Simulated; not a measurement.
## Structure search: one AlSi₂N candidate

Level of theory: DFT PBE, scalar-relativistic, plane waves, PAW. Cutoff 420 eV, Gaussian smearing, Γ-centred meshes. Cell and atoms relax first on a coarse mesh, the cell is then made exact in the group found at 0.06 to 0.08 Å, and last on a converged mesh; the steps can't lower the symmetry of their start. No spin polarisation.

The guess for AlSi₂N was proposed by analogy with related compounds (Pmm2, No. 25). Its size is a guess.

```cif
data_structure
_symmetry_space_group_name_H-M 'Pmm2'
_symmetry_Int_Tables_number 25
_cell_length_a 3.3600
_cell_length_b 3.3600
_cell_length_c 4.7500
_cell_angle_alpha 90.000
_cell_angle_beta 90.000
_cell_angle_gamma 90.000
_cell_volume 53.63
loop_
_atom_site_label
_atom_site_type_symbol
_atom_site_symmetry_multiplicity
_atom_site_Wyckoff_symbol
_atom_site_fract_x
_atom_site_fract_y
_atom_site_fract_z
_atom_site_occupancy
Al1 Al 1 a 0.00000 0.00000 0.00000 1
Si1 Si 1 d 0.50000 0.50000 0.50000 1
Si2 Si 1 b 0.00000 0.50000 0.75000 1
N1 N 1 c 0.50000 0.00000 0.25000 1
```

Energies over the elements count from the elements' standard structures at the same level (N₂ as a molecule), with no fitted energy shifts.

Question: What does it relax into?

Answer: The symmetry stays Pmm2 (No. 25). The volume per atom grows by 7.5 %, from 13.4 to 14.4 Å³. The shortest distance goes from 2.06 Å (Al–N, Al–Si and Si–N) to 1.80 Å (Si–N). The end is written in a standard setting, so origin, axes and order of atoms can differ from the start's. Conventional cell: a = 2.905 Å, b = 3.897 Å, c = 5.092 Å. Al has 2 N at 2.05 Å and 2 Si at 2.56 Å; around Si on its first site lie 2 N at 1.80 Å and 2 Si at 2.33 Å; around Si on its second site lie 2 Si at 2.33 Å, 2 Al at 2.56 Å and 2 Si at 2.90 Å; N has 2 Si at 1.80 Å and 2 Al at 2.05 Å.

Space group Pmm2 (No. 25). a = 2.905 Å, b = 3.897 Å, c = 5.092 Å, α = 90.00°, β = 90.00°, γ = 90.00°
| atom | site | symmetry | x | y | z |
| --- | --- | --- | --- | --- | --- |
| Al | 1a | mm2 | 0.0000 | 0.0000 | 0.8872 |
| Si | 1d | mm2 | 0.5000 | 0.5000 | 0.5518 |
| Si | 1c | mm2 | 0.5000 | 0.0000 | 0.3009 |
| N | 1b | mm2 | 0.0000 | 0.5000 | 0.7600 |

Question: How does it come out in energy, and is it a metal?

Answer:

- Formation energy: −0.21 eV/atom
- Gap on the 12×10×8 mesh of the 4-atom cell: 0 eV (a metal)

The last run used Gaussian smearing of 0.10 eV. Symmetry constrained the relaxation, so the result can be a saddle point. Another cell of the same search, in Pmn2_1, lies 148 meV/atom lower, so this cell isn't the stable form at this level.

Wall times, where recorded: PBE single point (2 runs, 4 atoms), 26 to 27 s each; PBE cell relaxation (3 runs, 4 to 8 atoms), 2.4 to 5.6 min each. They ran on one thread of Intel Xeon at 2.5 GHz (Skylake/Cascade Lake). Launch command: `dft run input.yaml --threads 1 --pin off --max-ram 2560MiB --backend cpu --events-out ev --progress --plain --runs-dir out`. Each time covers all that its run computed. The hosts were shared, and the program was a development build.
